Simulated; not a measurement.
These are results of DFT PBE, scalar-relativistic, plane waves, PAW, not measurements. The screen uses 420 eV, coarse Γ-centred meshes (up to 0.6 Å⁻¹ on the start cell), Gaussian smearing of 0.2 eV, tolerances of 0.08 eV/Å and 0.8 GPa and 16 steps at most, with the symmetry of each start kept. Magnetic atoms start with parallel moments. Energies are free energies per atom, good to about 0.1 eV/atom between metallic cells, end volumes are rough, and groups of ends are read at 0.1 Å.

Two unrelaxed guesses for MnSi:

A.

```cif
data_structure
_symmetry_space_group_name_H-M 'P-6m2'
_symmetry_Int_Tables_number 187
_cell_length_a 2.6395
_cell_length_b 2.6395
_cell_length_c 4.1958
_cell_angle_alpha 90.000
_cell_angle_beta 90.000
_cell_angle_gamma 120.000
_cell_volume 25.32
loop_
_atom_site_label
_atom_site_type_symbol
_atom_site_symmetry_multiplicity
_atom_site_Wyckoff_symbol
_atom_site_fract_x
_atom_site_fract_y
_atom_site_fract_z
_atom_site_occupancy
Mn1 Mn 1 a 0.00000 0.00000 0.00000 1
Si1 Si 1 d 0.33333 0.66667 0.50000 1
```

B.

```cif
data_structure
_symmetry_space_group_name_H-M 'P6/mmm'
_symmetry_Int_Tables_number 191
_cell_length_a 2.7633
_cell_length_b 2.7633
_cell_length_c 4.4271
_cell_angle_alpha 90.000
_cell_angle_beta 90.000
_cell_angle_gamma 120.000
_cell_volume 29.28
loop_
_atom_site_label
_atom_site_type_symbol
_atom_site_symmetry_multiplicity
_atom_site_Wyckoff_symbol
_atom_site_fract_x
_atom_site_fract_y
_atom_site_fract_z
_atom_site_occupancy
Mn1 Mn 1 a 0.00000 0.00000 0.00000 1
Si1 Si 1 b 0.00000 0.00000 0.50000 1
```

Problem. Does the order of the two change on relaxation?

Solution. As given, A is lower by 0.76 eV/atom. Relaxed, A is lower by 0.89 eV/atom, so the order holds. A goes from P-6m2 at 12.7 Å³/atom to P-6m2 at 11.6 Å³/atom and gains 0.23 eV/atom. B goes from P6/mmm at 14.6 Å³/atom to P6/mmm at 14.2 Å³/atom and gains 0.10 eV/atom. The closest pair in A goes from Mn–Si at 2.59 Å to Mn–Si at 2.38 Å. The closest pair in B goes from Mn–Si at 2.21 Å to Mn–Si at 2.37 Å. At the end: counting Si atoms around Mn (those within 1.25 times the shortest such distance or 1.15 times the sum of covalent radii, 1.27 where that leaves under three), A has Mn 6 and B has Mn 2. The lowest end among all the guesses of this search lies 0.17 eV/atom under the better of the two.

Other magnetic orders may lie lower.

Run times: of two of the runs behind this (PBE cell relaxation; inputs of 2 atoms), the shorter needed 7.3 s of wall time and the longer 14 s, on one thread of Intel Xeon 6975P-C (Granite Rapids). Launch command: `dft run input.yaml --threads 1 --pin off --max-ram 2560MiB --backend cpu --events-out ev --progress --plain --runs-dir out`. The hosts were shared, and the program was a development build.
